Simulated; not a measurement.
The calculation used DFT PBE, scalar-relativistic, plane waves, PAW. All cells share a 420 eV cutoff and Γ-centred k meshes spaced at most about 0.3 Å⁻¹ (about 0.25 or finer for metals, 2π included). Collinear spin in cells that started with moments and kept them past the coarse steps, no spin elsewhere.

Each of these unrelaxed guesses is relaxed in cell and atoms within its symmetry. A guess keeps its type if space group and coordination stay and the shape of the cell changes little (axis ratios within about 15 %, angles within 6°); the volume may change.

1. Bi2TeO3

```
CELL_PARAMETERS angstrom
4.03574 0.00000 0.00000
-2.01787 3.49505 0.00000
0.00000 0.00000 8.96521
ATOMIC_POSITIONS crystal
Bi 0.00000 0.00000 0.16636
Bi 0.00000 0.00000 0.83364
Te 0.00000 0.00000 0.50000
O 0.36236 0.00000 0.00000
O 0.00000 0.36236 0.00000
O 0.63764 0.63764 0.00000
```

2. H4RuCl (collinear spin from parallel moments)

```
CELL_PARAMETERS angstrom
3.95558 0.00000 0.00000
0.00000 3.95558 0.00000
0.00000 0.00000 3.95558
ATOMIC_POSITIONS crystal
H 0.14800 0.14800 0.14800
H 0.14800 0.85200 0.85200
H 0.85200 0.85200 0.14800
H 0.85200 0.14800 0.85200
Ru 0.00000 0.00000 0.00000
Cl 0.50000 0.50000 0.50000
```

3. Cd2I3

```
CELL_PARAMETERS angstrom
3.82815 2.21018 3.17005
-3.82815 2.21018 3.17005
0.00000 -4.42037 3.17005
ATOMIC_POSITIONS crystal
Cd 0.25210 0.25210 0.25210
Cd 0.74790 0.74790 0.74790
I 0.50000 0.24490 0.75510
I 0.75510 0.50000 0.24490
I 0.24490 0.75510 0.50000
```

4. HgSbS

```
CELL_PARAMETERS angstrom
4.25527 0.00000 0.00000
0.00000 4.25527 0.00000
0.00000 0.00000 4.61165
ATOMIC_POSITIONS crystal
Hg 0.00000 0.00000 0.50000
Sb 0.50000 0.50000 0.50000
S 0.00000 0.00000 0.00000
```

Problem. Which keep their type?

Solution. Guesses 2 and 4 keep their type.

```
guess  kept  start group  end group  V start (Å³/atom)  V end  b/a and c/a, end over start  nearest neighbours start  nearest neighbours end
    1    no        P-62m      P-62m               21.1   53.2                   1.00, 0.60           Bi 3, O 6, Te 2         Bi 3, O 2, Te 2
    2   yes        P-43m      P-43m               10.3   12.7                   1.00, 1.00           Cl 4, H 1, Ru 4         Cl 4, H 1, Ru 4
    3    no          R32        R32               32.2   37.7                   1.00, 1.31                 Cd 6, I 8               Cd 6, I 4
    4   yes       P4/mmm     P4/mmm               27.8   29.5                   1.00, 1.11           Hg 2, S 2, Sb 4         Hg 2, S 2, Sb 4
```

Neighbours count within 15 % of an atom's shortest distance; end groups are read at 0.02 Å (0.05 Å in metals).

Weakly bound directions are ill-defined at this level, which has no dispersion term (Bi2TeO3 P-62m, H4RuCl P-43m). These runs have no spin–orbit coupling, which can matter for Bi, Hg, I, Sb and Te. In Cd2I3 R32, HgSbS P4/mmm an odd number of electrons in the primitive cell allows no gap without spin; a larger cell or a magnetic state could open one. A magnetic state wasn't ruled out in cells without spin, among them HgSbS P4/mmm. Another magnetic order may lie lower. Cells relaxed within their symmetry can be saddle points.

Time and hardware: 4 of the runs behind this (PBE cell relaxation; inputs of 3 to 6 atoms) took 42 to 85 s of wall time each, on one thread of AMD EPYC 9R14 (Zen 4) or Arm Neoverse V2. Launch command: `dft run input.yaml --threads 1 --pin off --max-ram 2560MiB --backend cpu --events-out ev --progress --plain --runs-dir out`. The hosts were shared, so the times are rough. The program was a development build.
